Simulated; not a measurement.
Notes on KGdS$_{2}$

```yaml
crystal:
  lattice:
    - [2.06967, 3.58437, 0.00004]
    - [-2.06946, 3.58425, -0.00004]
    - [0.00007, -2.38955, 7.42120]
  atoms:
    - { symbol: S, position: [0.23474, 0.23464, 0.70830] }
    - { symbol: S, position: [0.76789, 0.76375, 0.29517] }
    - { symbol: K, position: [0.48308, 0.50855, 0.49521] }
    - { symbol: Gd, position: [0.00842, 0.99230, 0.99999] }
```

Single point with PBEsol, spin-orbit coupling. Cutoff 420 eV, PAW datasets, 5×5×3 (shifted by 0.5, 0.5, 0 steps) k mesh, fermi-dirac filling (width 0.1 eV).

Magnetic state (reached from a saved solution, and it need not be the lowest): Gd4 along (0.00, 0.03, -1.00).

Give the spin moments.

Gd4 6.91 μB of spin moment in Bader basins; net size 6.86 μB a cell.

Where is the largest force?

The largest is on S2: 4.12 eV/Å, components (-0.20, -0.08, -4.11). It makes 125° with the line to a nearest neighbour, K3 at 2.76 Å.

Give the Bader charges.

Bader charges in e: K +0.73, Gd +1.75, S -1.24. In the mean Gd gives up most and S takes most.

Metal or insulator?

Counting bands on this mesh leaves a gap of 0.30 eV, but it is narrow, so a finer mesh and a narrower smearing would have to settle it.

Origin: a cell with a point defect, so it need not be a known compound. Caveats: semilocal functionals often miss the gap of such magnets; the k mesh is coarse if the cell is a metal; atoms or cell far from equilibrium; the gap is not wide against the smearing; the SCF threshold is loose for a stress; f shells without a U or exact exchange are poorly placed.

Timing: the run behind this (4 atoms in its input) took 2.1 min of wall time on 2 threads (processor not recorded). The program was a development build.
